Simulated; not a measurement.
Input

```yaml
crystal:
  lattice:
    - [2.819435281, 0.0, 0.0]
    - [0.0, 2.819435281, 0.0]
    - [0.0, 0.0, 2.819435281]
  atoms:
    - { symbol: Au, position: [0.0, 0.0, 0.0] }
hamiltonian:
  xc: pbe
  pseudopotentials:
    kind: paw
    paw:
      Au: "pseudopotentials/Au.paw"
basis:
  ecutwfc: 420
  fft_grid_basis: typed
kpoints:
  mp_grid: { grid: [13, 13, 13], shift: [0, 0, 0] }
magnetization:
  spin_polarized: false
scf:
  occupations: { method: fermi_dirac, width: 0.1 }
  lower_state_search: "off"
output:
  stress: true
```

Terminal output

```
Engine: dft, x86_64-unknown-linux-gnu
Pseudopotentials: kind: paw
Pseudopotential: Au, paw, valence charge 19, recommended cutoff 420 eV (normal) 
Functional definition: PBE
  parameter kappa = 0.804
  parameter beta = 0.06672455060314922
  exchange = pbe_x(kappa = kappa, mu = beta*pi^2/3)
  correlation = pbe_c(beta = beta)
Crystal: 1 atoms, lattice volume = 22.412 Å³
Basis set: ecut = 420 eV, 461 PW (Γ)
Bands: 14, of which v1, the nominal top of the filled ones, is band 10 counted from 1 (9 counted from 0)
Symmetry: 48 space group operations
Space group: Pm-3m (ITA 221), of the structure as read, at distance tolerance 2.8e-5 Å
k-points: 84 of 2197
Non-local potential: Au, projectors of the file, l = 0: 3, l = 1: 2, l = 2: 2, l = 3: 1
PAW form: soft (Blöchl's): semilocal exchange-correlation on the pseudo side does not see the compensation charge
PAW one-centre angular grid: Au, 590 points (default); XC on 64 Gauss nodes
Initial density: superposition of atomic densities (neutral atoms: chi_scale 0, normalization atom), corrected by the library's trained network
Initial wavefunctions: pseudopotential atomic-orbital guess
Functional: x = pbe(κ = 0.804, μ = 0.2195149727645171), c = pbe(β = 0.06672455060314922)
SCF iter   1: F=—  HF=-13149.096710 eV  |F-HF|=—  |Δ(HF+E_count)|=         —  Δρ=2.13e-3  dr2=8.04e-4  ethr=1.77e-3  ⟨swp⟩=5.2  Hψ=6032  notcnv=0
SCF iter   2: F=—  HF=-13149.097064 eV  |F-HF|=—  |Δ(HF+E_count)|=   3.54e-4  Δρ=8.99e-4  dr2=9.85e-5  ethr=4.23e-6  ⟨swp⟩=2.2  Hψ=2306  notcnv=0
SCF iter   3: F=—  HF=-13149.097125 eV  |F-HF|=—  |Δ(HF+E_count)|=   6.08e-5  Δρ=1.84e-4  dr2=2.44e-6  ethr=5.18e-7  ⟨swp⟩=2.1  Hψ=1599  notcnv=0
iter 4 did not close the SCF: its close was put off for the readings that it lacked (scf_convergence_deferred on its scf_iter line)
SCF iter   4: F=-13149.097135 eV  HF=-13149.097135 eV  |F-HF|=8.25e-8  |Δ(HF+E_count)|=   1.02e-5  Δρ=2.20e-5  dr2=7.46e-8  ethr=1.28e-8  ⟨swp⟩=2.0  Hψ=1881  notcnv=0
iter 5 did not close the SCF: its close was put off for the readings that it lacked (scf_convergence_deferred on its scf_iter line)
SCF iter   5: F=-13149.097135 eV  HF=-13149.097135 eV  |F-HF|=4.77e-10  |Δ(HF+E_count)|=   1.11e-7  Δρ=2.91e-6  dr2=1.40e-9  ethr=3.93e-10  ⟨swp⟩=2.0  Hψ=1948  notcnv=0
SCF iter   6: F=-13149.097135 eV  HF=-13149.097135 eV  |F-HF|=5.46e-12  |Δ(HF+E_count)|=  2.98e-10  Δρ=1.36e-7  dr2=2.71e-12  ethr=7.35e-12  ⟨swp⟩=1.2  Hψ=3542  notcnv=0
SCF 1 converged in 6 iterations: F = -13149.097135 eV  dr2 = 2.71e-12
SCF converged after 6 iterations
Free energy (F): -13149.097135 eV
Harris-Foulkes:  -13149.097135 eV  (|F-HF|=5.46e-12)
Internal energy: -13149.087392 eV  (E = F + TS)
E sigma→0 (E₀):  -13149.092263 eV
Entropy (-TS):   -0.009743 eV (-9.743 meV/atom)
Fermi energy:    13.786367 eV
--- Per-component energies (eV) ---
  E_band       = -316.954977
  E_kinetic    = 603.411468
  E_local      = -2195.834566  (includes V_loc(G=0)·N_el)
  E_nonlocal   = 74.183095
  E_hartree    = 918.464553
  E_xc         = -226.856512
  E_vxc        = -273.586867  (∫ρ·V_xc dr)
  E_paw        = -9706.854319  (= ΣΔE_a)
  E_vpaw       = -362.058572  (= ΣTr[D̂ρ^β])
  E_aug_tail   = 0.001416  (compensation charges beyond the density's cutoff)
  E_ewald      = -2615.602527
  E_smearing   = -0.009743  (= −TS)
  E_closure    = 0.000000  (closes the sum)
  Σ components = -13149.097135   (vs F -13149.097135, Δ=0.00e0)
--- Stress (GPa, compression-positive) ---
       -6.517320       0.000000       0.000000
        0.000000      -6.517320       0.000000
        0.000000       0.000000      -6.517320
  P = ⅓ Tr σ = -6.5173 GPa (-65.173 kbar)
```

Command:

```sh
dft run input.yaml --threads 1 --pin off --max-ram 3584MiB --backend cpu --events-out ev --progress --plain --runs-dir out
```

On 1 thread of Intel(R) Xeon(R) Platinum 8259CL CPU @ 2.50GHz (Skylake/Cascade Lake) (shared host) this took about 2.9 s of wall time and 2.4 s of CPU time.
